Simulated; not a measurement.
Calculated with an electronic-structure code: EuSn$_{3}$, relaxation

Launch command:

```bash
dft run input.yaml --threads 2 --pin off --max-ram 4096MiB --backend cpu --events-out ev --progress --plain --runs-dir out
```

The input file (plane waves):

```yaml
crystal:
  lattice:
    - [4.754953, 0.072979, -0.06298]
    - [0.072979, 4.973948, 0.048079]
    - [-0.06298, 0.048079, 4.864398]
  atoms:
    - { symbol: Eu, position: [0.053596, 0.003896, 0.011441] }
    - { symbol: Sn, position: [0.953244, 0.523583, 0.435605] }
    - { symbol: Sn, position: [0.489301, 0.05966, 0.503153] }
    - { symbol: Sn, position: [0.500141, 0.475216, 0.05432] }
kpoints:
  mp_grid: { grid: [4, 4, 4], shift: [0.0, 0.0, 0.0] }
magnetization:
  spin_polarized: true
scf:
  occupations: { method: fermi_dirac, width: 0.05 }
  lower_state_search: "off"
hamiltonian:
  pseudopotentials: { kind: paw }
  xc: pbe
basis:
  ecutwfc: 420
  fft_grid_basis: typed
relax:
  max_steps: 60
output:
  forces: true
  stress: true
  eigenvalues: true
  bader: true
  populations: true
  elf: true
  write_potential: true
  volumetric_format: npy
  dos:
    e_range: [-12, 8]
    de: 0.05
    projected: { site_lists: { Eu: [Eu], Sn: [Sn] } }
checkpoint:
  read: saved_state
```

Origin of the cell: a cell with some sites substituted, so it need not be a known compound.

The saved state is a converged single point of the same cell, with its larger moments on Eu1 up.

Steps:

```tsv
step	ΔF (meV/atom)	max force component (eV/Å)	SCF iterations	step was
1	0.0	1.358	9	accepted
2	-106.8	0.286	11	accepted
3	-119.8	0.038	10	accepted
4	-120.9	0.020	11	accepted
5	-121.0	0.005	8	accepted
```

The starting structure.

Space group P1 (No. 1); the run's cell has a = 4.756 Å, b = 4.975 Å, c = 4.865 Å, α = 88.89°, β = 91.49°, γ = 88.29°. Shortest distances: Sn–Sn 2.83 Å, Eu–Sn 3.15 Å.

The relaxed structure.

Space group P1 (No. 1); the run's cell has a = 4.756 Å, b = 4.975 Å, c = 4.865 Å, α = 88.89°, β = 91.49°, γ = 88.29°. Shortest distances: Sn–Sn 3.21 Å, Eu–Sn 3.36 Å.

```xyz
4
Lattice="4.7550 0.0730 -0.0630 0.0730 4.9739 0.0481 -0.0630 0.0481 4.8644" Properties=species:S:1:pos:R:3 pbc="T T T"
Eu    0.0364   -0.0237    0.0416
Sn    4.6622    2.6051    2.4253
Sn    2.3671    0.3561    2.4249
Sn    2.4408    2.5407   -0.0800
```

```yaml
Free_energy_lowered_by: 121.0 meV/atom
Final_pressure: -1.69 GPa
Relaxation_steps_listed: 5
Gap_on_the_mesh: none (metal)
Site_moments_at_the_end_small_spheres_which_read_low: Eu1 +6.8 μB
Total_moment: 6.91 μB
```

Caveats: f shells without a U or exact exchange are poorly placed; no spin-orbit coupling, though heavy elements are present; the SCF threshold is looser than advised for a stress; the k mesh is coarse if the cell is a metal; the magnetic state was chosen at the start cell and may not be the lowest after relaxing.

Time: 2.7 min on 2 threads of Arm Neoverse V1, with other jobs on the host, peak memory 0.53 GiB, from a saved density.
